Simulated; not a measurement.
How far is this SeS₄ from the hull?

The calculation used an electronic-structure code, DFT PBE, scalar-relativistic, plane waves, PAW. Settings: cutoff 420 eV, Γ-centred meshes spaced at most about 0.3 Å⁻¹, and about 0.25 Å⁻¹ or finer for metals (2π included), Gaussian smearing. No spin polarisation.

Formation energies are uncorrected and refer to the elements' standard structures at the same level.

All energies are static (0 K, no zero-point motion). The reference forms of S and Se are held partly by dispersion forces, which this level lacks.

The only competitors are the elements: no database compound of this system was among the rivals.

The candidate was reached from: SnI4 type (P-43m).

```xyz
5
Lattice="4.6656 0.0000 0.0000 0.0000 4.6656 0.0000 0.0000 0.0000 4.6656" Properties=species:S:1:pos:R:3 pbc="T T T"
Se    0.0000    0.0000    0.0000
S     1.4453    3.2203    3.2203
S     3.2203    1.4453    3.2203
S     3.2203    3.2203    1.4453
S     1.4453    1.4453    1.4453
```

**Question.** Where does it stand against these competitors?

**Answer.** Not stable. Its formation energy is 0.802 eV/atom. The lowest competing mixture at this composition is this:

```tsv
phase	space group	source	share of atoms	ΔE_f (eV/atom)
Se	-	element	0.2000	0.000
S	-	element	0.8000	-0.0011
```

The lowest database cell of S (-0.0011) lies slightly below the reference, hence the non-zero entry.

The mixture lies at -0.001 eV/atom, and the candidate lies 0.80 eV/atom above it. The candidate matches no cell in the subsets of the Crystallography Open Database and the Materials Project at hand. The margin is far too high for a likely synthesis.
